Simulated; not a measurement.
Energy ranking of Zn2S structures

Method: DFT PBE, scalar-relativistic, plane waves, PAW. All cells share a 420 eV cutoff and Γ-centred k meshes spaced at most about 0.3 Å⁻¹ (about 0.25 or finer for metals, 2π included). No spin polarisation.

Energies over the elements count from the elements' standard structures at the same level, with no fitted energy shifts.

These are static total energies at zero pressure. Only the structures computed here compete, so a lower one can exist. For metals, differences of a few meV/atom aren't resolved. Weakly bound directions are ill-defined at this level, which has no dispersion term (Pnma), and this can change margins and order among such cells. Kohn–Sham gaps at this level usually fall short of measured ones. The reference form of S is held partly by dispersion forces, which this level lacks.

Invented guesses were relaxed alike, and ends that match in structure were merged. ΔE counts from the first row. Coordination counts S atoms around Zn (those within 1.25 times the shortest such distance or 1.15 times the sum of covalent radii, 1.27 where that leaves under three; a plus sign parts nearer from farther groups; the shortest distance is added where it exceeds 1.18 times the sum of covalent radii; a slash parts the counts of unlike sites). The ends were matched against large subsets of the Crystallography Open Database and the Materials Project, so a missing match doesn't prove that a structure is unreported.

```csv
#,reached from,type and space group,atoms,Å³/atom,coordination,ΔE (meV/atom),gap on mesh (eV),in databases
1,"a relaxed cell, shaken at random and relaxed again",C2 (No. 5),9,19.8,Zn 2/4/5 from 3.9 Å,0,0.00,no match
2,a cell proposed by chemical analogy,P-4m2 (No. 115),9,19.1,Zn 2/2 from 3.5 Å/4,30,0.00,no match
3,a cell proposed by chemical analogy,Pnma (No. 62),12,19.1,Zn 1/3,135,0.25,no match
4,Ta2Se type (P4/nmm),P4/nmm (No. 129),6,17.4,Zn 1/4+1,156,0.00,no match
5,anti-quartz type (P3_121),P3_121 (No. 152),9,26.9,Zn 2,178,1.33,no match
6,YCd2 type (P-3m1),"anti-cadmium iodide, P-3m1 (No. 164)",3,17.3,Zn 3,181,0.00,no match
7,Fe2P type (P-62m),P-62m (No. 189),9,17.7,Zn 4/5 from 2.8 Å,532,0.00,no match
8,random cell,"anti-fluorite, Fm-3m (No. 225)",3,19.7,Zn 4,551,0.00,no match
9,Li2Pt type (P6/mmm),"AlB2, P6/mmm (No. 191)",3,18.2,Zn 6 from 3.0 Å,700,0.00,no match
```

The lowest: Space group C2 (No. 5), monoclinic, a = 5.320 Å, b = 5.261 Å, c = 12.846 Å, β = 96.8°. Around Zn on its first site lie 4 S at 2.34–2.35 Å and 12 Zn at 3.74–3.99 Å; around Zn on its second site lie 6 Zn at 2.57–2.69 Å and 1 Zn at 2.85 Å; Zn on its third site has 2 S at 2.37–2.38 Å and 3 Zn at 2.67–2.69 Å; S on a site of symmetry 2 has 4 Zn at 2.34 Å; around S on a site of symmetry 1 lie 4 Zn at 2.34–2.38 Å. Its energy over the elements is −0.41 eV/atom. A negative formation energy is needed for stability but isn't enough: competing phases decide. An observed structure of this formula, if there is one, may be missing.

```
Zn S
1.0
     2.65994   -2.63029    0.00000
     2.65994    2.63029    0.00000
    -1.52773    0.00000   12.75526
Zn S
6 3
Direct
  0.01663 0.42042 0.89009
  0.57958 0.98337 0.10991
  0.87322 0.66502 0.52028
  0.33498 0.12678 0.47972
  0.14730 0.58779 0.33477
  0.41221 0.85270 0.66523
  0.04803 0.95197 0.00000
  0.61311 0.51571 0.22065
  0.48429 0.38689 0.77935
```

The second: Space group P-4m2 (No. 115), tetragonal, a = 3.665 Å, c = 12.791 Å. Zn on its first site has 4 S at 2.33 Å and 12 Zn at 3.67–3.93 Å; around Zn on its second site lie 1 Zn at 2.58 Å and 8 Zn at 2.84–2.96 Å; Zn on its third site is surrounded by 2 S at 2.38 Å, 1 Zn at 2.58 Å and 4 Zn at 2.96 Å; S on a site of symmetry -4m2 has 4 Zn at 2.33 Å; 1 more site not described. Counting S atoms around Zn, the first has Zn 2/4/5 from 3.9 Å and the second has Zn 2/2 from 3.5 Å/4. Cells relaxed within their symmetry can be saddle points.

```xyz
9
Lattice="3.6655 0.0000 0.0000 0.0000 3.6655 0.0000 0.0000 0.0000 12.7910" Properties=species:S:1:pos:R:3 pbc="T T T"
Zn    1.8327    0.0000   11.3572
Zn    0.0000    1.8327    1.4338
Zn    1.8327    0.0000    6.9714
Zn    0.0000    1.8327    5.8196
Zn    1.8327    0.0000    4.3903
Zn    0.0000    1.8327    8.4007
S     0.0000    0.0000    0.0000
S     1.8327    1.8327    2.8767
S     1.8327    1.8327    9.9143
```

Some structure types and database cells were kept out of the candidates from the start, so a known form may be missing.
